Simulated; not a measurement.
Start of a relaxation of K2CaTiC6N6:

```yaml
crystal:
  lattice:
    - [0.00000, 5.30600, 5.30600]
    - [5.30600, 0.00000, 5.30600]
    - [5.30600, 5.30600, 0.00000]
  atoms:
    - { symbol: K, position: [0.25000, 0.25000, 0.25000] }
    - { symbol: K, position: [0.75000, 0.75000, 0.75000] }
    - { symbol: Ca, position: [0.00000, 0.00000, 0.00000] }
    - { symbol: Ti, position: [0.50000, 0.50000, 0.50000] }
    - { symbol: C, position: [0.80155, 0.19845, 0.19845] }
    - { symbol: C, position: [0.19845, 0.80155, 0.19845] }
    - { symbol: C, position: [0.19845, 0.19845, 0.80155] }
    - { symbol: C, position: [0.19845, 0.80155, 0.80155] }
    - { symbol: C, position: [0.80155, 0.19845, 0.80155] }
    - { symbol: C, position: [0.80155, 0.80155, 0.19845] }
    - { symbol: N, position: [0.69129, 0.30871, 0.30871] }
    - { symbol: N, position: [0.30871, 0.69129, 0.30871] }
    - { symbol: N, position: [0.30871, 0.30871, 0.69129] }
    - { symbol: N, position: [0.30871, 0.69129, 0.69129] }
    - { symbol: N, position: [0.69129, 0.30871, 0.69129] }
    - { symbol: N, position: [0.69129, 0.69129, 0.30871] }
```

The calculation used DFT PBE, scalar-relativistic, plane waves, PAW. Cutoff 420 eV, Gaussian smearing, Γ-centred meshes. Cell and atoms relax first on a coarse mesh and then on a finer one. In between, the cell is made exact in the group found at 0.06 Å. In metals the finer mesh still leaves noise of several meV/atom or more. The steps can't lower the symmetry of their start. Collinear spin, starting moments Ti 1.0 μB.

A guess keeps its type if space group and coordination stay and the shape of the cell changes little (axis ratios within about 15 %, angles within 6°); the volume may change.

**Question.** Does this structure survive the relaxation?

**Answer.** It keeps its type. The symmetry stays Fm-3m (No. 225). The volume per atom grows by 31.7 %, from 18.7 to 24.6 Å³. The shortest distance goes from 1.17 Å (C–N) to 1.18 Å (C–N). Counting neighbours within 15 % of an atom's shortest distance, the start has C 1, Ca 6, K 24, N 1, Ti 6 and the end C 1, Ca 6, K 24, N 1, Ti 6.

Energies over the elements count from the elements' standard structures at the same level (N₂ as a molecule), with no fitted energy shifts.

**Question.** At what energy does it end?

**Answer.** −0.15 eV/atom. Whether it is stable depends on the other phases of the system, which aren't compared here.

The last run used collinear spin, a 6×6×6 mesh for its 16-atom cell and Gaussian smearing of 0.10 eV. The reference form of C is held partly by dispersion forces, which this level lacks. The magnetic state reached may not be the lowest. Symmetry constrained the relaxation, so the result can be a saddle point.

Wall-clock times with 16 atoms in the input, where recorded: PBE single point, 38 s; PBE cell relaxation (2 runs), 3.7 to 6.6 min each. They ran on one thread of Arm Neoverse V2. Launch command: `dft run input.yaml --threads 1 --pin off --max-ram 2560MiB --backend cpu --events-out ev --progress --plain --runs-dir out`. The times give a sense of scale, and aren't a controlled comparison. The hosts were shared, so the times are rough. The program was a development build.
